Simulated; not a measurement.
Notes on TlAgI$_{2}$

```
CELL_PARAMETERS angstrom
-4.21995 4.15176 3.86159
4.17453 -4.29646 3.96968
4.19330 4.26980 -4.01913
ATOMIC_POSITIONS crystal
Ag 0.71284 0.14547 0.87276
I 0.10088 0.34097 0.38470
I 0.30284 0.80519 0.12651
I 0.81618 0.69542 0.49402
Tl 0.22847 0.20796 0.95293
Tl 0.74678 0.74896 0.93721
Ag 0.24242 0.74081 0.44731
I 0.74663 0.16355 0.50096
```

Method: r2SCAN, no spin polarisation; PAW, plane waves to 500 eV, 3×3×3 (shifted by 0, 0.5, 0.5 steps) mesh, fermi-dirac occupations (width 0.1 eV), atoms fixed.

**Question.** Is the cell too large or too small?

**Answer.** The pressure is 5.2 GPa (compression positive), so with the atoms held at these fractions the cell would first expand; the forces are large, so a full relaxation may end otherwise. The principal stresses 3.1, 3.6, 9.0 GPa differ, so its shape would change too.

**Question.** Is it stable against the elements?

**Answer.** 0.17 eV an atom against the elements' usual phases (free molecules for gases, crystals otherwise, with no correction for O₂ or N₂), so at this geometry it isn't bound against them. Relaxing would lower it.

**Question.** Where is the largest force?

**Answer.** The largest is on I3: 4.25 eV/Å, components (-2.04, -3.40, -1.53). It makes 115° with the line to a nearest neighbour, Ag7 at 2.62 Å.

**Question.** Describe some of the short contacts.

**Answer.** I–Ag at 2.46 Å: least valence density 0.60 e/Å³ and ELF 0.28 there. I–I at 2.78 Å: least valence density 0.42 e/Å³ and ELF 0.41 there. Ag–Ag at 3.05 Å: least valence density 0.15 e/Å³ and ELF 0.13 there. Both are smooth PAW fields, read partly inside the augmentation spheres.

**Question.** Is there a gap?

**Answer.** It is a metal, with about 3 states/eV a cell as the mean within 0.25 eV of the Fermi level, mostly I p (53 %) and Tl p (25 %).

Origin: a cell with a point defect, so it need not be a known compound. Caveats: the k mesh is coarse if the cell is a metal; atoms or cell far from equilibrium.

The run behind this (8 atoms in its input) took 1.9 min on 2 threads (processor not recorded). The program was a development build.
